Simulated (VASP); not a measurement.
# BH₃: excited state by fixed occupations

BH₃, molecule in box, 4 atoms in the cell. BLYP, excited states by fixed occupations; PAW potentials B, H (PBE set).

Electron moved: highest filled to lowest empty level; Vacuum (Å): 12.

## Input

INCAR.step1:
```
SYSTEM = BH3
PREC = Accurate
ENCUT = 650
EDIFF = 1E-6
NELM = 200
ALGO = Normal
ISMEAR = 0
SIGMA = 0.01
LREAL = .FALSE.
LASPH = .TRUE.
LMAXMIX = 4
LORBIT = 11
LWAVE = .TRUE.
LCHARG = .FALSE.
GGA = B5
ALDAX = 1.0
AGGAX = 1.0
AGGAC = 1.0
ALDAC = 0.0
ISYM = 0
ISPIN = 2
MAGMOM = 4*0
NBANDS = 11
NUPDOWN = 0
```

INCAR.step2:
```
SYSTEM = BH3
PREC = Accurate
ENCUT = 650
EDIFF = 1E-6
NELM = 300
ALGO = Damped
ISMEAR = -2
SIGMA = 0.01
LREAL = .FALSE.
LASPH = .TRUE.
LMAXMIX = 4
LORBIT = 11
LWAVE = .FALSE.
LCHARG = .FALSE.
GGA = B5
ALDAX = 1.0
AGGAX = 1.0
AGGAC = 1.0
ALDAC = 0.0
ISYM = 0
ISPIN = 2
MAGMOM = 4*0
NBANDS = 12
ISTART = 1
TIME = 0.4
LDIAG = .FALSE.
FERWE = 3*1 9*0
FERDO = 2*1 1*0 1*1 8*0
```

INCAR.step3, as INCAR.step2 but for:
```
- FERWE = 3*1 9*0
- FERDO = 2*1 1*0 1*1 8*0
+ FERWE = 4*1 8*0
+ FERDO = 2*1 10*0
```

KPOINTS:
```
k-points
0
Gamma
  1 1 1
```

POSCAR:
```
BH3
1.0
   13.6470000000      0.0000000000      0.0000000000
    0.0000000000     14.2170000000      0.0000000000
    0.0000000000      0.0000000000     13.7960000000
B H
1 3
Direct
    0.4893746500      0.5139519000      0.5017360500
    0.5603300500      0.5418627400      0.5433359700
    0.4681166000      0.4325898400      0.5052226400
    0.4396699500      0.5674101600      0.4566640300
```

Commands (each step's output is kept before the next begins):
```
cat potpaw_PBE.64/B/POTCAR potpaw_PBE.64/H/POTCAR > POTCAR
cp INCAR.step1 INCAR
mpirun -np 4 vasp_gam > vasp.out
cp WAVECAR WAVECAR.0
cp INCAR.step2 INCAR
mpirun -np 4 vasp_gam > vasp.out
cp WAVECAR.0 WAVECAR
cp INCAR.step3 INCAR
mpirun -np 4 vasp_gam > vasp.out
```

## Result

- Vertical excitation (eV): 5.24
- Triplet (eV): 5.12
- Singlet after spin purification (eV): 5.36

Limits: The excited determinant mixes singlet and triplet.

VASP 6.6.1 took 725 s on 4 cores (Intel Xeon Platinum 8488C (Sapphire Rapids)), a shared host.
